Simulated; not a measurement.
## Structure search for Mo5Rh

The calculation used DFT PBE, scalar-relativistic, plane waves, PAW. All cells share a 420 eV cutoff and Γ-centred k meshes spaced at most about 0.3 Å⁻¹ (about 0.25 or finer for metals, 2π included). Spin is collinear in cells that carry moments; the others ran without spin or lost their moments.

Formation energies are uncorrected and refer to the elements' standard structures at the same level.

Temperature and zero-point effects are left out. Larger cells and other orderings weren't all tried, so the list isn't exhaustive. The k mesh leaves some 4 meV/atom of noise in the energy of each metallic cell. Another magnetic order may lie lower.

Invented guesses were relaxed alike, and ends that match in structure, energy and magnetic state were merged. ΔE counts from the first row. Coordination counts all near atoms (those within 1.25 times the shortest distance at each site; a plus sign parts nearer from farther groups; a slash parts the counts of unlike sites). The ends were matched against large subsets of the Crystallography Open Database and the Materials Project, so a missing match doesn't prove that a structure is unreported.

```csv
#,reached from,type and space group,atoms,Å³/atom,coordination,ΔE (meV/atom),gap on mesh (eV),moments,in databases
1,a cell proposed by chemical analogy,P4/nmm (No. 129),12,15.6,"Mo 14/8+6, Rh 14",0,0.00,none,no match
2,a cell proposed by chemical analogy,Cmmm (No. 65),6,15.5,"Mo 8+6, Rh 8+6",9,0.00,none,no match
3,a cell proposed by chemical analogy,P4/mmm (No. 123),6,15.6,"Mo 8+6, Rh 8+6",95,0.00,none,no match
4,a cell proposed by chemical analogy,P-3m1 (No. 164),6,15.6,"Mo 8+6, Rh 8+6",103,0.00,"parallel, 0.3 μB",no match
```

The lowest: Space group P4/nmm (No. 129), tetragonal, a = 3.184 Å, c = 18.442 Å. Around Mo on its first site lie 4 Rh at 2.59 Å, 4 Mo at 2.76 Å, 1 Rh at 2.96 Å and 5 Mo at 3.14–3.18 Å; around Mo on its second site lie 8 Mo at 2.73–2.76 Å, 1 Rh at 2.89 Å and 5 Mo at 3.16–3.18 Å; Mo on its third site is surrounded by 8 Mo at 2.73–2.77 Å and 6 Mo at 3.14–3.18 Å; Mo on its fourth site has 8 Mo at 2.72–2.77 Å and 6 Mo at 3.14–3.18 Å; Rh has 4 Mo at 2.59 Å, 4 Rh at 2.80 Å, 2 Mo at 2.89–2.96 Å and 4 Rh at 3.18 Å; 1 more site not described. Its energy over the elements is +0.01 eV/atom. The formation energy is too near zero to say whether this cell lies below the elements. An observed structure of this formula, if there is one, may be missing.

```
Mo Rh
1.0
     3.18400    0.00000    0.00000
     0.00000    3.18400    0.00000
     0.00000    0.00000   18.44205
Mo Rh
10 2
Direct
  0.00000 0.50000 0.11511
  0.50000 0.00000 0.20214
  0.50000 0.00000 0.88489
  0.00000 0.50000 0.79787
  0.50000 0.00000 0.71458
  0.00000 0.50000 0.62671
  0.50000 0.00000 0.54354
  0.00000 0.50000 0.28542
  0.50000 0.00000 0.37329
  0.00000 0.50000 0.45646
  0.50000 0.00000 0.04527
  0.00000 0.50000 0.95473
```

The second: Space group Cmmm (No. 65), orthorhombic, a = 3.215 Å, b = 4.394 Å, c = 13.175 Å. Mo on a site of symmetry mm2 has 8 Mo at 2.72–2.76 Å and 6 Mo at 3.12–3.22 Å; Mo on a second site of symmetry mm2 is surrounded by 2 Rh at 2.67 Å, 6 Mo at 2.72–2.74 Å, 2 Rh at 3.06 Å and 4 Mo at 3.12–3.22 Å; Mo on a site of symmetry mmm has 8 Mo at 2.72–2.76 Å and 6 Mo at 3.14–3.22 Å; Rh has 4 Mo at 2.67 Å, 4 Rh at 2.72 Å, 4 Mo at 3.06 Å and 2 Rh at 3.22 Å. Counting all near atoms, the first has Mo 14/8+6, Rh 14 and the second has Mo 8+6, Rh 8+6. Cells relaxed within their symmetry can be saddle points.

```yaml
crystal:
  lattice:
    - [1.60772, -2.19678, 0.00000]
    - [1.60772, 2.19678, 0.00000]
    - [0.00000, 0.00000, 13.17483]
  atoms:
    - { symbol: Mo, position: [0.00000, 0.00000, 0.32993] }
    - { symbol: Mo, position: [0.50000, 0.50000, 0.16139] }
    - { symbol: Mo, position: [0.00000, 0.00000, 0.67007] }
    - { symbol: Mo, position: [0.50000, 0.50000, 0.83861] }
    - { symbol: Mo, position: [0.50000, 0.50000, 0.50000] }
    - { symbol: Rh, position: [0.00000, 0.00000, 0.00000] }
```

Some structure types and database cells were kept out of the candidates from the start, so a known form may be missing.
